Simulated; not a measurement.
## Mg on a La site + La on a Mg site in LaMg2, calculated

Level of theory: PBEsol, no spin polarisation, scalar-relativistic; plane waves to 420 eV (PAW set soft_2), k-mesh 3×3×3.

The relaxed host crystal (no gap at this level of theory):

```
La Mg
1.0
     0.00000    4.34028    4.34028
     4.34028    0.00000    4.34028
     4.34028    4.34028    0.00000
La Mg
2 4
Direct
  0.75000 0.75000 0.75000
  0.50000 0.50000 0.50000
  0.12500 0.12500 0.12500
  0.62500 0.12500 0.12500
  0.12500 0.62500 0.12500
  0.12500 0.12500 0.62500
```

Supercell of 24 atoms, rows of the matrix [[1,-1,1],[-1,-1,1],[1,-1,-1]] times the cell vectors; Mg on a La site at (0.750, 0.750, 0.750); La on a Mg site at (0.125, 2.125, 0.125) in fractions of the cell above. Atoms are relaxed at the host's cell, from a start shaken by 0.03 Å near the defect.

Distances from the Mg atom (Å), by shell of the perfect crystal:

| shell | perfect crystal | relaxed, charge 0 |
| --- | --- | --- |
| 12 Mg | 3.60 | 3.57 (3.54 to 3.59) |
| 4 La | 3.76 | 3.68 (3.67 to 3.70) |

```
charge  gap of the cell on the mesh (eV)
     0                              0.00
```

Formation energy of the neutral defect: 1.01 eV; no atoms are exchanged with the outside, so it hangs on no chemical potential.

Relaxed cell at charge 0:

```
LaMg2 Mg_La+La_Mg charge 0
1.0
     0.0000    8.6806    0.0000
     0.0000    0.0000   -8.6806
    -8.6806    0.0000    0.0000
Mg La
16 8
Direct
  0.7481 0.7521 0.7530
  0.6264 0.3768 0.8740
  0.1235 0.8740 0.8741
  0.6262 0.8740 0.3772
  0.3854 0.1149 0.3723
  0.8739 0.1244 0.8750
  0.3757 0.6262 0.8748
  0.8666 0.6337 0.3814
  0.1282 0.1146 0.1150
  0.6253 0.1242 0.6266
  0.1192 0.6335 0.6337
  0.6258 0.6260 0.1248
  0.3858 0.3721 0.1148
  0.8670 0.3805 0.6335
  0.3756 0.8747 0.6265
  0.8742 0.8745 0.1249
  0.2533 0.7481 0.2473
  0.7523 0.2466 0.2473
  0.2528 0.2470 0.7480
  0.5017 0.9988 0.9989
  0.9937 0.9936 0.5068
  0.5069 0.5064 0.5068
  0.9940 0.5062 0.9936
  0.1252 0.3756 0.3745
```

Caveats: small supercell, so energies and levels can be off by tenths of an eV; one random start near the defect, so other minima are possible.

Wall time of the runs, where recorded: PBEsol single point (24 atoms), 3.2 s; PBEsol cell relaxation (6 atoms), 3.3 s; PBEsol relaxation (24 atoms), 82 s. They ran on 8 threads of Arm Neoverse V2. Launch command: `dft run input.yaml --threads 8 --pin off --max-ram 14336MiB --backend cpu --events-out ev --progress --plain --runs-dir out`. This isn't a like-for-like benchmark. The machines were shared with other jobs. The program was a development build.
